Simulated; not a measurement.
An input:

```yaml
crystal:
  lattice:
    - [-2.7373426765, 2.3822686536, 1.1559066899]
    - [2.3822686536, -2.7373426765, 1.1559066899]
    - [1.9999196451, 1.9999196451, -1.8062254132]
  atoms:
    - { symbol: Co, position: [0.9886644562, 0.0113355438, 1.0] }
    - { symbol: Co, position: [0.7613355438, 0.2386644562, 0.5] }
hamiltonian:
  xc: revpbe
  pseudopotentials:
    kind: paw
    paw:
      Co: "pseudopotentials/Co.paw"
basis:
  ecutwfc: 420
  fft_grid_basis: typed
kpoints:
  mp_grid: { grid: [21, 21, 14], shift: [0, 0, 0] }
magnetization:
  spin_polarized: false
scf:
  occupations: { method: fermi_dirac, width: 0.1 }
  lower_state_search: "off"
output:
  stress: true
```

Terminal output

```
Engine: dft, x86_64-unknown-linux-gnu
Pseudopotentials: kind: paw
Pseudopotential: Co, paw, valence charge 17, recommended cutoff 420 eV (normal) 
Functional definition: revPBE
  parameter kappa = 1.245
  parameter beta = 0.06672455060314922
  exchange = pbe_x(kappa = kappa, mu = beta*pi^2/3)
  correlation = pbe_c(beta = beta)
Crystal: 2 atoms, lattice volume = 20.387 Å³
Basis set: ecut = 420 eV, 401 PW (Γ)
Bands: 21, of which v1, the nominal top of the filled ones, is band 17 counted from 1 (16 counted from 0)
Symmetry: 4 space group operations
Space group: C2/c (ITA 15), of the structure as read, at distance tolerance 2.7e-5 Å
k-points: 1628 of 6174
Non-local potential: Co, projectors of the file, l = 0: 3, l = 1: 2, l = 2: 3, l = 3: 1
PAW form: soft (Blöchl's): semilocal exchange-correlation on the pseudo side does not see the compensation charge
PAW frozen core: Co, regenerated for the run's functional, and the local potential with it (the file was generated under x = pbe(κ = 0.804, μ = 0.2195149727645171), c = pbe(β = 0.06672455060314922))
PAW one-centre angular grid: Co, 590 points (default); XC on 64 Gauss nodes
Initial density: superposition of atomic densities (neutral atoms: chi_scale 0, normalization atom), corrected by the library's trained network
Initial wavefunctions: pseudopotential atomic-orbital guess
Functional: x = revpbe(κ = 1.245, μ = 0.2195149727645171), c = pbe(β = 0.06672455060314922)
SCF iter   1: F=—  HF=-10258.328781 eV  |F-HF|=—  |Δ(HF+E_count)|=         —  Δρ=7.87e-3  dr2=2.25e-3  ethr=1.77e-3  ⟨swp⟩=4.3  Hψ=125255  notcnv=0
SCF iter   2: F=—  HF=-10258.328491 eV  |F-HF|=—  |Δ(HF+E_count)|=   2.90e-4  Δρ=3.67e-3  dr2=5.97e-4  ethr=6.61e-6  ⟨swp⟩=2.3  Hψ=71251  notcnv=0
SCF iter   3: F=—  HF=-10258.328429 eV  |F-HF|=—  |Δ(HF+E_count)|=   6.20e-5  Δρ=9.82e-4  dr2=4.88e-5  ethr=1.76e-6  ⟨swp⟩=2.0  Hψ=47044  notcnv=0
SCF iter   4: F=—  HF=-10258.328438 eV  |F-HF|=—  |Δ(HF+E_count)|=   8.82e-6  Δρ=1.70e-4  dr2=3.07e-6  ethr=1.43e-7  ⟨swp⟩=2.1  Hψ=51566  notcnv=0
SCF iter   5: F=—  HF=-10258.328439 eV  |F-HF|=—  |Δ(HF+E_count)|=   1.08e-6  Δρ=5.13e-5  dr2=2.38e-7  ethr=9.02e-9  ⟨swp⟩=2.0  Hψ=51073  notcnv=0
SCF iter   6: F=-10258.328439 eV  HF=-10258.328439 eV  |F-HF|=1.95e-8  |Δ(HF+E_count)|=   4.52e-8  Δρ=1.00e-5  dr2=2.58e-8  ethr=2.94e-10  ⟨swp⟩=4.9  Hψ=138253  notcnv=0
SCF 1 converged in 6 iterations: F = -10258.328439 eV  dr2 = 2.58e-8
SCF converged after 6 iterations
Free energy (F): -10258.328439 eV
Harris-Foulkes:  -10258.328439 eV  (|F-HF|=1.95e-8)
Internal energy: -10258.189459 eV  (E = F + TS)
E sigma→0 (E₀):  -10258.258949 eV
Entropy (-TS):   -0.138980 eV (-69.490 meV/atom)
Fermi energy:    20.180886 eV
--- Per-component energies (eV) ---
  E_band       = -442.355236
  E_kinetic    = 915.596437
  E_local      = -5597.124203  (includes V_loc(G=0)·N_el)
  E_nonlocal   = 906.283598
  E_hartree    = 2362.596003
  E_xc         = -320.447196
  E_vxc        = -413.289229  (∫ρ·V_xc dr)
  E_paw        = -3037.889316  (= ΣΔE_a)
  E_vpaw       = -979.011405  (= ΣTr[D̂ρ^β])
  E_aug_tail   = 0.000150  (compensation charges beyond the density's cutoff)
  E_ewald      = -5487.139025
  E_core_change = -0.065908  (= ΣΔE_core)
  E_smearing   = -0.138980  (= −TS)
  E_closure    = 0.000000  (closes the sum)
  Σ components = -10258.328439   (vs F -10258.328439, Δ=0.00e0)
--- Stress (GPa, compression-positive) ---
       22.708691      -0.132682       0.426324
       -0.132682      22.708691       0.426324
        0.426324       0.426324      19.896542
  P = ⅓ Tr σ = 21.7713 GPa (217.713 kbar)
```

Cost: the revPBE equation of state behind this (2 atoms in its input) needed 52 s (wall time) on 2 threads (processor not recorded). The program was a development build.
